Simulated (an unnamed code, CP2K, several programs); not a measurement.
Energy against volume for fluorite MgF2, at fixed shape and fractional coordinates, computed by several methods (PBE and r2SCAN, where shown, with plane waves in the unnamed code); the cell shown is that of r2SCAN. Space group Fm-3m (No. 225), cubic; a = 4.923 Å in the conventional setting, 9.94 Å³ an atom. Mg is surrounded by 8 F at 2.13 Å; F is surrounded by 4 Mg at 2.13 Å. The structure was generated, not taken from experiment, and needn't be the ground state; spin polarisation is off. Energies count from each curve's lowest point; fits are third-order Birch-Murnaghan.

```cif
data_structure
_symmetry_space_group_name_H-M 'Fm-3m'
_symmetry_Int_Tables_number 225
_cell_length_a 4.9227
_cell_length_b 4.9227
_cell_length_c 4.9227
_cell_angle_alpha 90.000
_cell_angle_beta 90.000
_cell_angle_gamma 90.000
_cell_volume 119.29
loop_
_atom_site_label
_atom_site_type_symbol
_atom_site_symmetry_multiplicity
_atom_site_Wyckoff_symbol
_atom_site_fract_x
_atom_site_fract_y
_atom_site_fract_z
_atom_site_occupancy
Mg1 Mg 4 a 0.00000 0.00000 0.00000 1
F1 F 8 c 0.25000 0.75000 0.75000 1
```

PBE, on the shape of its own relaxed cell:

| V (Å³/atom) | E (meV/atom) |
| --- | --- |
| 9.783 | 13.60 |
| 10.096 | 3.26 |
| 10.408 | 0.00 |
| 10.720 | 2.86 |
| 11.032 | 10.93 |

V₀ = 10.41 Å³ an atom and B₀ = 104 GPa.

Problem. PBE/DZVP (CP2K), on the shape of the cell shown, gives
```tsv
V (Å³/atom)	E (meV/atom)
8.748	148.72
9.344	65.48
9.941	17.60
10.537	0.00
11.134	4.93
```
What equilibrium volume and bulk modulus follow?

Solution. V₀ = 10.68 Å³ an atom and B₀ = 107 GPa.

PBE/SZV (CP2K), on the shape of the cell shown:
```tsv
V (Å³/atom)	E (meV/atom)
8.748	235.46
9.344	122.24
9.941	50.19
10.537	12.34
11.134	0.00
```
The lowest point is an end point, so the minimum isn't bracketed.

light PBE (260 eV, its own mesh), on the shape of the cell shown:
```tsv
V (Å³/atom)	E (meV/atom)
9.146	116.47
9.543	21.33
9.941	15.37
10.338	2.77
10.736	0.00
11.134	70.54
```
The points scatter about a smooth fit, as a low cutoff and a light mesh can make them, so no fit is quoted.

Problem. r2SCAN, on the shape of its own relaxed cell, gives
```csv
V (Å³/atom),E (meV/atom)
9.344,14.91
9.643,3.52
9.941,0.00
10.239,3.16
10.537,12.05
```
What equilibrium volume and bulk modulus follow?

Solution. V₀ = 9.94 Å³ an atom and B₀ = 120 GPa.

Wall-clock times with 3 atoms in the input, where recorded: PBE single point in the unnamed code (11 runs), 0.23 to 0.46 s each; r2SCAN single point in the unnamed code (5 runs), 1.1 to 1.2 s each. They ran on 2 threads of Arm Neoverse V2. Each time covers all that its run computed. The hosts were shared with other jobs. The unnamed code was a development build.
